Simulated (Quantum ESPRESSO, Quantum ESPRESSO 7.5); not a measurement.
**S on fcc sites of Pd(111): a series in the coverage**

What law, if any, do the results for S on fcc sites of Pd(111) follow against the coverage?

Program: Quantum ESPRESSO 7.5. Level of theory: plane-wave DFT, PBE, GBRV ultrasoft pseudopotentials. Results are calculated unless marked as measured.

### Step 1. The structure

Symmetry: Fm-3m, No. 225, cubic system. The conventional cell has a = 3.890 Å, b = 3.890 Å, c = 3.890 Å, α = 90.00°, β = 90.00°, γ = 90.00°. Nearest to Pd lie 12 Pd at 2.75 Å.

As a file:

```cif
data_structure
_symmetry_space_group_name_H-M 'Fm-3m'
_symmetry_Int_Tables_number 225
_cell_length_a 3.8900
_cell_length_b 3.8900
_cell_length_c 3.8900
_cell_angle_alpha 90.000
_cell_angle_beta 90.000
_cell_angle_gamma 90.000
_cell_volume 58.86
loop_
_atom_site_label
_atom_site_type_symbol
_atom_site_symmetry_multiplicity
_atom_site_Wyckoff_symbol
_atom_site_fract_x
_atom_site_fract_y
_atom_site_fract_z
_atom_site_occupancy
Pd1 Pd 4 a 0.00000 0.00000 0.00000 1
```

Set-up: Slabs of 3 layers, covered on the upper face; adsorbates and the top layer relax in a periodic cell, the rest is held (the clean slab relaxes both outer layers); a run under open boundaries (ESM, bc1) gives both vacuum levels. Cells of one to 9 surface sites carry the coverages, on meshes of like density; cold smearing of 0.02 Ry. The slabs take the lattice constants of the bulk relaxed by the same program.

Members 0.1667, 0.25, 0.3333, 0.5 and 0.6667 took the same steps and show in the table alone.

### Step 2. Relaxing cell and ions of the reference

The bulk crystal is relaxed in cell and atoms; the members are built on its lattice constants.

ref.vc.in reads:

```
&control
  prefix = 'ref.vc'
  outdir = './out'
  pseudo_dir = './pseudo'
  nstep = 40
  forc_conv_thr = 0.0003
  calculation = 'vc-relax'
/
&system
  ibrav = 0
  nat = 1
  ntyp = 1
  ecutwfc = 50
  ecutrho = 250
  occupations = 'smearing'
  smearing = 'mv'
  degauss = 0.02
/
&electrons
  conv_thr = 1e-09
  mixing_beta = 0.4
  electron_maxstep = 120
/
&ions
/
&cell
  press_conv_thr = 0.3
/
ATOMIC_SPECIES
  Pd  106.4200  pd_pbe_v1.4.uspp.F.UPF
CELL_PARAMETERS angstrom
  0.00000000000000 1.94500000000000 1.94500000000000
  1.94500000000000 0.00000000000000 1.94500000000000
  1.94500000000000 1.94500000000000 0.00000000000000
ATOMIC_POSITIONS crystal
  Pd  0.000000000000 0.000000000000 0.000000000000
K_POINTS automatic
  18 18 18 0 0 0
```

Launch:

```
$ OMP_NUM_THREADS=1 mpirun -n 16 pw.x -nk 16 -in ref.vc.in > ref.vc.out
```

The log of the run:

```text
Program PWSCF v.7.5 starts
[citation notice left out]

     Parallel version (MPI & OpenMP), running on      16 processor cores
     Number of MPI processes:                16
     Threads/MPI process:                     1

     MPI processes distributed on     1 nodes
[...]
Current dimensions of program PWSCF are:
     Max number of different atomic species (ntypx) = 10
     Max number of k-points (npk) =  40000
     Max angular momentum in pseudopotentials (lmaxx) =  4
     Message from routine setup:
     using ibrav=0 with symmetry is DISCOURAGED, use correct ibrav instead

     K-points division:     npool     =      16
     Subspace diagonalization in iterative solution of the eigenvalue problem:
     a serial algorithm will be used

     G-vector sticks info
     --------------------
     sticks:   dense  smooth     PW     G-vecs:    dense   smooth      PW
     Sum         463     367    121                 6615     4693     941

     Using Slab Decomposition

     bravais-lattice index     =            0
     lattice parameter (alat)  =       5.1980  a.u.
     unit-cell volume          =      99.3083 (a.u.)^3
     number of atoms/cell      =            1
     number of atomic types    =            1
     number of electrons       =        16.00
     number of Kohn-Sham states=           12
     kinetic-energy cutoff     =      50.0000  Ry
     charge density cutoff     =     250.0000  Ry
     scf convergence threshold =      1.0E-09
     mixing beta               =       0.4000
     number of iterations used =            8  plain     mixing
     energy convergence thresh.=      1.0E-04
     force convergence thresh. =      3.0E-04
     press convergence thresh. =      3.0E-01
     Exchange-correlation=  SLA  PW   PBX  PBC
                           (   1   4   3   4   0   0   0)
     nstep                     =           40

     celldm(1)=   5.197966  celldm(2)=   0.000000  celldm(3)=   0.000000
     celldm(4)=   0.000000  celldm(5)=   0.000000  celldm(6)=   0.000000

     crystal axes: (cart. coord. in units of alat)
               a(1) = (   0.000000   0.707107   0.707107 )
               a(2) = (   0.707107   0.000000   0.707107 )
               a(3) = (   0.707107   0.707107   0.000000 )

     reciprocal axes: (cart. coord. in units 2 pi/alat)
               b(1) = ( -0.707107  0.707107  0.707107 )
               b(2) = (  0.707107 -0.707107  0.707107 )
               b(3) = (  0.707107  0.707107 -0.707107 )

     PseudoPot. # 1 for Pd read from file:
     ./pseudo/pd_pbe_v1.4.uspp.F.UPF
     Pseudo is Ultrasoft + core correction, Zval = 16.0
     Generated by new atomic code, or converted to UPF format
     Using radial grid of  887 points,  6 beta functions with:
                l(1) =   0
                l(2) =   0
                l(3) =   1
                l(4) =   1
                l(5) =   2
                l(6) =   2
     Q(r) pseudized with  8 coefficients,  rinner =    1.130   1.130   1.130
                                                       1.130   1.130

     atomic species   valence    mass     pseudopotential
     Pd               16.00   106.42000     Pd( 1.00)

     48 Sym. Ops., with inversion, found

   Cartesian axes

     site n.     atom                  positions (alat units)
         1        Pd     tau(   1) = (   0.0000000   0.0000000   0.0000000  )

     number of k points=   195  Marzari-Vanderbilt smearing, width (Ry)=  0.0200

     Number of k-points >= 100: set verbosity='high' to print them.

     Dense  grid:     6615 G-vectors     FFT dimensions: (  27,  27,  27)

     Smooth grid:     4693 G-vectors     FFT dimensions: (  24,  24,  24)

     Estimated max dynamical RAM per process >       9.62 MB

     Estimated total dynamical RAM >     129.76 MB

     Initial potential from superposition of free atoms

     starting charge      15.5000, renormalised to      16.0000

     negative rho (up, down):  7.262E-02 0.000E+00
     Starting wfcs are   12 randomized atomic wfcs

     total cpu time spent up to now is        0.5 secs

     per-process dynamical memory:    12.5 Mb

     Self-consistent Calculation

     iteration #  1     ecut=    50.00 Ry     beta= 0.40
     Davidson diagonalization with overlap
     ethr =  1.00E-02,  avg # of iterations =  4.2

     negative rho (up, down):  7.178E-02 0.000E+00

     total cpu time spent up to now is        0.7 secs

     total energy              =    -198.47304582 Ry
     estimated scf accuracy    <       1.08863154 Ry

     iteration #  2     ecut=    50.00 Ry     beta= 0.40
[...]
negative rho (up, down):  7.235E-02 0.000E+00

[...]
total energy              =    -198.70062719 Ry
     estimated scf accuracy    <       0.01095713 Ry

     iteration #  3     ecut=    50.00 Ry     beta= 0.40
[...]
negative rho (up, down):  7.295E-02 0.000E+00

[...]
total energy              =    -198.70198534 Ry
     estimated scf accuracy    <       0.00168990 Ry

     iteration #  4     ecut=    50.00 Ry     beta= 0.40
[...]
negative rho (up, down):  7.299E-02 0.000E+00

[...]
total energy              =    -198.70205088 Ry
     estimated scf accuracy    <       0.00000330 Ry

     iteration #  5     ecut=    50.00 Ry     beta= 0.40
[...]
negative rho (up, down):  7.310E-02 0.000E+00

[...]
total energy              =    -198.70205213 Ry
     estimated scf accuracy    <       0.00000102 Ry

     iteration #  6     ecut=    50.00 Ry     beta= 0.40
[...]
negative rho (up, down):  7.310E-02 0.000E+00

[...]
total energy              =    -198.70205212 Ry
     estimated scf accuracy    <       0.00000054 Ry

     iteration #  7     ecut=    50.00 Ry     beta= 0.40
[...]
negative rho (up, down):  7.310E-02 0.000E+00

[...]
total energy              =    -198.70205222 Ry
     estimated scf accuracy    <          1.5E-09 Ry

     iteration #  8     ecut=    50.00 Ry     beta= 0.40
[...]
negative rho (up, down):  7.310E-02 0.000E+00

[...]
End of self-consistent calculation

     Number of k-points >= 100: set verbosity='high' to print the bands.

     the Fermi energy is    18.8119 ev

!    total energy              =    -198.70205222 Ry
     estimated scf accuracy    <          3.4E-10 Ry
     smearing contrib. (-TS)   =       0.00008104 Ry
[...]
negative rho (up, down):  7.423E-02 0.000E+00

[...]
End of self-consistent calculation

     Number of k-points >= 100: set verbosity='high' to print the bands.

     the Fermi energy is    17.7885 ev

!    total energy              =    -198.70311101 Ry
     estimated scf accuracy    <          5.3E-13 Ry
     smearing contrib. (-TS)   =       0.00007948 Ry
     internal energy E=F+TS    =    -198.70319049 Ry

     The total energy is F=E-TS. E is the sum of the following terms:
     one-electron contribution =     -46.36397628 Ry
     hartree contribution      =      36.52757557 Ry
     xc contribution           =     -31.34494640 Ry
     ewald contribution        =    -157.52184338 Ry

     convergence has been achieved in   4 iterations

     negative rho (up, down):  7.423E-02 0.000E+00

     Forces acting on atoms (cartesian axes, Ry/au):

     atom    1 type  1   force =     0.00000000    0.00000000    0.00000000

     Total force =     0.000000     Total SCF correction =     0.000000

     Computing stress (Cartesian axis) and pressure

     negative rho (up, down):  7.423E-02 0.000E+00
          total   stress  (Ry/bohr**3)                   (kbar)     P=        0.08
   0.00000051  -0.00000000  -0.00000000            0.08       -0.00       -0.00
  -0.00000000   0.00000051  -0.00000000           -0.00        0.08       -0.00
  -0.00000000  -0.00000000   0.00000051           -0.00       -0.00        0.08

     Energy error            =      1.5E-07 Ry
     Gradient error          =      0.0E+00 Ry/Bohr
     Cell gradient error     =      7.5E-02 kbar

     bfgs converged in   3 scf cycles and   2 bfgs steps
     (criteria: energy <  1.0E-04 Ry, force <  3.0E-04 Ry/Bohr, cell <  3.0E-01 kbar)

     End of BFGS Geometry Optimization

     Final enthalpy           =    -198.7031110105 Ry

     File ./out/ref.vc.bfgs deleted, as requested
Begin final coordinates
     new unit-cell volume =    103.42282 a.u.^3 (    15.32568 Ang^3 )
     density =     11.53062 g/cm^3

CELL_PARAMETERS (angstrom)
  -0.000000000   1.971499143   1.971499143
   1.971499143  -0.000000000   1.971499143
   1.971499143   1.971499143  -0.000000000

ATOMIC_POSITIONS (crystal)
Pd               0.0000000000        0.0000000000        0.0000000000
End final coordinates

[...]
Final scf calculation at the relaxed structure.
     The G-vectors are recalculated for the final unit cell
     Results may differ from those at the preceding step.

     G-vector sticks info
     --------------------
     sticks:   dense  smooth     PW     G-vecs:    dense   smooth      PW
     Sum         475     379    121                 6855     4957     941

     Using Slab Decomposition

     bravais-lattice index     =            0
     lattice parameter (alat)  =       5.1980  a.u.
     unit-cell volume          =     103.4228 (a.u.)^3
     number of atoms/cell      =            1
     number of atomic types    =            1
     number of electrons       =        16.00
     number of Kohn-Sham states=           12
     kinetic-energy cutoff     =      50.0000  Ry
     charge density cutoff     =     250.0000  Ry
     scf convergence threshold =      1.0E-11
     mixing beta               =       0.4000
     number of iterations used =            8  plain     mixing
     press convergence thresh. =      3.0E-01
     Exchange-correlation=  SLA  PW   PBX  PBC
                           (   1   4   3   4   0   0   0)

     celldm(1)=   5.197966  celldm(2)=   0.000000  celldm(3)=   0.000000
     celldm(4)=   0.000000  celldm(5)=   0.000000  celldm(6)=   0.000000

     crystal axes: (cart. coord. in units of alat)
               a(1) = (  -0.000000   0.716741   0.716741 )
               a(2) = (   0.716741  -0.000000   0.716741 )
               a(3) = (   0.716741   0.716741  -0.000000 )

     reciprocal axes: (cart. coord. in units 2 pi/alat)
               b(1) = ( -0.697602  0.697602  0.697602 )
               b(2) = (  0.697602 -0.697602  0.697602 )
               b(3) = (  0.697602  0.697602 -0.697602 )

     PseudoPot. # 1 for Pd read from file:
     ./pseudo/pd_pbe_v1.4.uspp.F.UPF
     Pseudo is Ultrasoft + core correction, Zval = 16.0
     Generated by new atomic code, or converted to UPF format
     Using radial grid of  887 points,  6 beta functions with:
                l(1) =   0
                l(2) =   0
                l(3) =   1
                l(4) =   1
                l(5) =   2
                l(6) =   2
     Q(r) pseudized with  8 coefficients,  rinner =    1.130   1.130   1.130
                                                       1.130   1.130

     atomic species   valence    mass     pseudopotential
     Pd               16.00   106.42000     Pd( 1.00)

     48 Sym. Ops., with inversion, found

   Cartesian axes

     site n.     atom                  positions (alat units)
         1        Pd     tau(   1) = (   0.0000000   0.0000000   0.0000000  )

     number of k points=   195  Marzari-Vanderbilt smearing, width (Ry)=  0.0200

     Number of k-points >= 100: set verbosity='high' to print them.

     Dense  grid:     6855 G-vectors     FFT dimensions: (  27,  27,  27)

     Smooth grid:     4957 G-vectors     FFT dimensions: (  24,  24,  24)

     Estimated max dynamical RAM per process >       9.89 MB

     Estimated total dynamical RAM >     133.14 MB

     Initial potential from superposition of free atoms

     starting charge      15.5000, renormalised to      16.0000

     negative rho (up, down):  7.390E-02 0.000E+00
     Starting wfcs are   12 randomized atomic wfcs

     total cpu time spent up to now is        3.7 secs

     per-process dynamical memory:    14.0 Mb

     Self-consistent Calculation

     iteration #  1     ecut=    50.00 Ry     beta= 0.40
     Davidson diagonalization with overlap
     ethr =  1.00E-06,  avg # of iterations = 10.0

     negative rho (up, down):  7.296E-02 0.000E+00

     total cpu time spent up to now is        4.1 secs

     total energy              =    -198.44935302 Ry
     estimated scf accuracy    <       1.15983414 Ry

[...]
iteration # 10     ecut=    50.00 Ry     beta= 0.40
[...]
negative rho (up, down):  7.423E-02 0.000E+00

[...]
End of self-consistent calculation

     Number of k-points >= 100: set verbosity='high' to print the bands.

     the Fermi energy is    17.7886 ev

!    total energy              =    -198.70318503 Ry
     estimated scf accuracy    <          2.5E-12 Ry
     smearing contrib. (-TS)   =       0.00007945 Ry
     internal energy E=F+TS    =    -198.70326449 Ry

     The total energy is F=E-TS. E is the sum of the following terms:
     one-electron contribution =     -46.36422672 Ry
     hartree contribution      =      36.52782304 Ry
     xc contribution           =     -31.34501743 Ry
     ewald contribution        =    -157.52184337 Ry

     convergence has been achieved in  10 iterations

     negative rho (up, down):  7.423E-02 0.000E+00

     Forces acting on atoms (cartesian axes, Ry/au):

     atom    1 type  1   force =     0.00000000    0.00000000    0.00000000

     Total force =     0.000000     Total SCF correction =     0.000000

     Computing stress (Cartesian axis) and pressure

     negative rho (up, down):  7.423E-02 0.000E+00
          total   stress  (Ry/bohr**3)                   (kbar)     P=        0.79
   0.00000535   0.00000000   0.00000000            0.79        0.00        0.00
   0.00000000   0.00000535   0.00000000            0.00        0.79        0.00
   0.00000000  -0.00000000   0.00000535            0.00       -0.00        0.79

[...]
=------------------------------------------------------------------------------=
   JOB DONE.
=------------------------------------------------------------------------------=
```

Run time: 6.1 s. Hardware: 16 MPI ranks of Arm Neoverse V1, shared host; peak memory 0.74 GiB; 95 s of CPU time.

Relaxation path:

```csv
step,energy less that of the first step (eV),largest force (eV/Å),volume (Å³)
1,0.0000,0.0000,14.72
2,-0.0144,0.0000,15.32
3,-0.0144,0.0000,15.33
4,-0.0154,0.0000,15.33
```

```csv
"conventional cell, symmetrised",before,after,change
a (Å),3.890,3.943,+1.4 %
b (Å),3.890,3.943,+1.4 %
c (Å),3.890,3.943,+1.4 %
volume (Å³/atom),14.72,15.33,+4.1 %
```

The relaxed structure:

```
Pd
1.0
     0.00000    1.97150    1.97150
     1.97150    0.00000    1.97150
     1.97150    1.97150    0.00000
Pd
1
Direct
  0.00000 0.00000 0.00000
```

 The last row is no step: it is a fresh SCF in the final cell with a new plane-wave basis, -1 meV from the row before.

This step gave:

| Quantity | Value |
| --- | --- |
| free energy | -2703.4946 eV |
| Fermi energy | 17.79 eV |

(Part 1 of 9 ends here.)

[Logs are printed without paths, hosts, clocks, repeated set-up lines and the standing remarks that a program may print on its own settings, such as how far it seeks lower states.]

[Hosts, paths, dates, database ids (printed as entryN), source tags and the programs' standing remarks are cut or masked in the printed files.]

[Maps of the electrostatic potential energy from the unnamed code leave out the sawtooth potential of an applied field or a dipole correction, so their vacuum need not be flat; planar profiles and work functions include it.]
